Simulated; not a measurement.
All numbers below come from DFT PBE, scalar-relativistic, plane waves, PAW. Several structures of Li2B3 were relaxed, and the powder pattern of one of them was computed from 10° to 70° in 2θ (λ = 1.5406 Å; lines under 1 % are left out).

Cu Kα1 powder pattern (kinematic, no thermal factors).
```
2θ (°)  relative intensity
 10.46                  43
 21.02                  18
 23.98                 100
 28.30                   7
 31.76                  15
 37.94                   2
 40.94                  39
 43.51                   2
 44.43                  61
 46.46                  14
 47.82                  34
 52.78                   1
 58.55                   3
 60.01                  16
 62.67                  10
 62.87                   4
 65.50                   2
 65.57                   4
 69.50                   2
```

Question: Which structure gives it?
1.

```
Li B
1.0
     5.71959   -1.45876    0.00000
     5.71959    1.45876    0.00000
    -0.61706    0.00000    6.45465
Li B
4 6
Direct
  0.32211 0.32211 0.83712
  0.67789 0.67789 0.16288
  0.95256 0.95256 0.26095
  0.04743 0.04743 0.73905
  0.43055 0.43055 0.53608
  0.56945 0.56945 0.46392
  0.85506 0.85506 0.57569
  0.14494 0.14494 0.42431
  0.29213 0.29213 0.42504
  0.70787 0.70787 0.57496
```

2.

```
Li B
1.0
     3.44375    0.00000    0.00000
    -1.72188    2.98238    0.00000
     0.00000    0.00000    6.45968
Li B
2 3
Direct
  0.00000 0.00000 0.27016
  0.00000 0.00000 0.72984
  0.50000 0.00000 0.50000
  0.00000 0.50000 0.50000
  0.50000 0.50000 0.50000
```

3.

```
Li B
1.0
     1.90045   -8.44663    0.00000
     1.90045    8.44663    0.00000
     0.00000    0.00000    3.08069
Li B
4 6
Direct
  0.29746 0.70254 0.25000
  0.70254 0.29746 0.75000
  0.56638 0.43362 0.25000
  0.43362 0.56638 0.75000
  0.97864 0.02136 0.25000
  0.02136 0.97864 0.75000
  0.15077 0.84923 0.25000
  0.84923 0.15077 0.75000
  0.86879 0.13121 0.25000
  0.13121 0.86879 0.75000
```

4.

```
Li B
1.0
     1.77770   -4.07514    0.00000
     1.77770    4.07514    0.00000
     0.00000    0.00000    5.56830
Li B
4 6
Direct
  0.33931 0.66068 0.40305
  0.66068 0.33931 0.59695
  0.83932 0.16068 0.09695
  0.16068 0.83932 0.90305
  0.82574 0.67426 0.25000
  0.17426 0.32574 0.75000
  0.32574 0.17426 0.25000
  0.67426 0.82574 0.75000
  0.50000 0.50000 0.00000
  0.00000 0.00000 0.50000
```

Answer: 3. Its strongest line, at 2θ = 23.98°, has d = λ/(2 sin θ) = 3.708 Å and is the (1 1 0) reflection of the conventional Cmcm cell with a = 3.801 Å, b = 16.893 Å, c = 3.081 Å. The others have their strongest lines at 13.7° (1); 13.7° (2); 21.8° (4).

The cells needn't be stable.
